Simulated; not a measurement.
# A N vacancy in wurtzite GaN, 95 atoms, charge +3

All numbers come from an electronic-structure code (PAW, plane waves, no spin–orbit coupling) at the single k point (¼, ¼, ¼) without its symmetry partners. The atoms were relaxed with PBEsol in a fixed cell; other functionals are single points on those atoms unless said otherwise. The valence top and gap of the host come from its small cell on a dense mesh, with the band extrema sought between the mesh points, lined up by the mean potential, PBEsol gap 1.87 eV, HSE06 gap 3.19 eV. The charge correction uses an assumed dielectric constant of 9.5.

Cell: a = 9.548 Å, b = 11.025 Å, c = 10.371 Å, α = 90.00°, β = 90.00°, γ = 90.00°.

Nearest atoms after relaxation, from the placed atom (for vacancies from the middle of the vacant sites): Ga at 2.33 Å, Ga at 2.33 Å, Ga at 2.35 Å, Ga at 2.39 Å, N at 3.17 Å, N at 3.18 Å, N at 3.19 Å, N at 3.19 Å.

Chemical potentials μ are those of reference phases of the elements at zero temperature by the same functional (the usual solids, diamond for C, grey Sn, and the molecules H2, N2, O2, F2, Cl2, Br2 and S8).

| functional | E(defect) − E(host) − Σ nμ + q·E_VBM (eV) | monopole (eV) | alignment (eV) | formation energy at E_F = VBM (eV) | moment (μB) | wall time, shared host |
| --- | --- | --- | --- | --- | --- | --- |
| PBEsol | 1.09 | 1.87 | -0.68 | 2.28 | 0 (no spin) | 7.9 s on NVIDIA GB200 (relaxation) |

Task: Estimate the formation energy and moment that HSE06 gives on these atoms.

Result: 0.29 eV at E_F = VBM (-0.98 eV before the monopole term 1.87 eV and the alignment -0.60 eV), moment 0 (no spin).

HSE06 one-electron levels near the gap (the ten most localised at most), from the host's valence top, not corrected for the charge's images:

```tsv
level (eV)	spin	filling	atoms sharing it	element of the atom with most weight
-0.11	both	2.00	49.0	spread
-0.02	both	2.00	48.1	spread
2.20	both	0.00	11.8	Ga
```

All elements are taken at their own reference at once; growth conditions shift these energies, within the limits that competing phases set.

One k point and a cell of this size can leave errors of several tenths of an eV in such numbers.
